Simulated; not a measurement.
Relaxed sheet of Hf₂CF₂ (a trial structure of the M2XT2 hcp type), cell area A = 8.718 Å²:

```xyz
5
Lattice="3.1728 0.0000 0.0000 -1.5864 2.7478 0.0000 0.0000 0.0000 34.0000" Properties=species:S:1:pos:R:3 pbc="T T F"
Hf    0.0000    1.8318   18.2834
Hf    1.5864    0.9159   15.7166
C     0.0000    0.0000   17.0000
F     0.0000    0.0000   19.6996
F     0.0000    0.0000   14.3004
```

Computed with DFT PBE+D3(BJ), scalar-relativistic, plane waves, PAW. Settings: cutoff 420 eV, Γ-centred mesh 15×15×1 on the computed 5-atom cell, Gaussian smearing of 0.10 eV; no spin polarisation. The sheet is isolated along c (Coulomb cut-off).

Under strain along x with y held, atoms relaxed, stress positive in compression; ΔE is the free energy at this smearing, of which the stress is the derivative:

| strain (%) | σxx (N/m) | σyy (N/m) | ΔE (meV/cell) | thickness (Å) |
| --- | --- | --- | --- | --- |
| -2 | 4.771 | 0.883 | 25.38 | 5.434 |
| +2 | -4.187 | -0.933 | 23.42 | 5.368 |

Q: Which in-plane elastic constants follow from the stresses?

A: Central differences over Δε = 0.04 give C11 = 223.9 N/m from the stress along the strain and C12 = 45.4 N/m from the stress across it. The sheet is hexagonal, so C22 = C11: Poisson's ratio is C12/C11 = 0.20, Young's modulus (C11² − C12²)/C11 = 215 N/m and the shear modulus (C11 − C12)/2 = 89.3 N/m.

Q: Do the energies agree?

A: The second difference [ΔE(−ε) + ΔE(+ε)]/(A·ε²) = (25.38 + 23.42) meV/(8.718 Å² × 0.0004) × 16.02 N/m per eV/Å² = 224.2 N/m should equal C11 = 223.9 N/m; they differ by 0.1 %, so the two routes agree. The stress in compression and in tension differ in size because of the third-order constants.

Q: The unstrained thickness between the outer atoms is 5.399 Å. How does it respond?

A: d ln t/dε = (5.368 − 5.434)/(5.399 × 0.04) = -0.31: the sheet thins as it is stretched, as its bonds turn towards the plane.

Wall time of the runs with 5 atoms in the input, where recorded: PBE+D3(BJ) cell relaxation, 3.2 min; PBE+D3(BJ) relaxation (3 runs), 5.3 to 7.8 min each. They ran on one thread (processor not recorded). The times give a sense of scale, and aren't a controlled comparison. The program was a development build.
